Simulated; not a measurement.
Computed with DFT PBE, scalar-relativistic, plane waves, PAW. Settings: cutoff 420 eV, Γ-centred meshes spaced at most about 0.3 Å⁻¹, and about 0.25 Å⁻¹ or finer for metals (2π included), Gaussian smearing. No spin polarisation.

Each guess is relaxed in cell and atoms at zero pressure, on a coarse mesh first where it starts far from rest and then on a converged one. The steps can't lower the symmetry of the start, but it can rise. Energies are static (0 K, no zero-point motion).

Two unrelaxed guesses for TiGa4Se:

A. (collinear spin from parallel moments)

Space group P4/mmm (No. 123). a = 4.060 Å, b = 4.060 Å, c = 6.753 Å, α = 90.00°, β = 90.00°, γ = 90.00°
| atom | site | symmetry | x | y | z |
| --- | --- | --- | --- | --- | --- |
| Ti | 1a | 4/mmm | 0.0000 | 0.0000 | 0.0000 |
| Ga | 4i | 2mm. | 0.5000 | 0.0000 | 0.6976 |
| Se | 1d | 4/mmm | 0.5000 | 0.5000 | 0.5000 |

B. (collinear spin from parallel moments)

Space group F-43m (No. 216). a = 7.736 Å, b = 7.736 Å, c = 7.736 Å, α = 90.00°, β = 90.00°, γ = 90.00°
| atom | site | symmetry | x | y | z |
| --- | --- | --- | --- | --- | --- |
| Ti | 4c | -43m | 0.2500 | 0.2500 | 0.2500 |
| Ga | 16e | .3m | 0.8771 | 0.3771 | 0.1229 |
| Se | 4a | -43m | 0.0000 | 0.0000 | 0.0000 |

Question: Which guess leads to the lower structure, and by how much?

Answer: A ends lower, by 142 meV/atom. A: P4/mmm at 18.6 Å³/atom → P4/mmm at 20.3 Å³/atom; B: F-43m at 19.3 Å³/atom → F-43m at 17.7 Å³/atom. Counting Ga or Ti atoms around Se (for each partner element, those within 1.25 times its shortest distance or 1.15 times the sum of covalent radii, where it is the nearest in units of that sum or under 1.3; the shortest distance is added where it exceeds 1.18 times the sum of covalent radii), the end of A has Se 8 from 2.9 Å and the end of B has Se 16. End of A. Conventional cell: a = 3.989 Å, c = 7.672 Å. Ti is surrounded by 8 Ga at 2.64 Å; around Ga lie 2 Ti at 2.64 Å, 4 Ga at 2.82 Å and 2 Se at 2.90 Å; around Se lie 8 Ga at 2.90 Å. End of B. Conventional cell: a = 7.520 Å. Ti has 12 Ga at 3.12 Å and 4 Se at 3.26 Å; Ga has 6 Ga at 2.63–2.68 Å, 3 Ti at 3.12 Å and 3 Se at 3.12 Å; Se has 12 Ga at 3.12 Å and 4 Ti at 3.26 Å.

Ends held by symmetry can be saddle points.
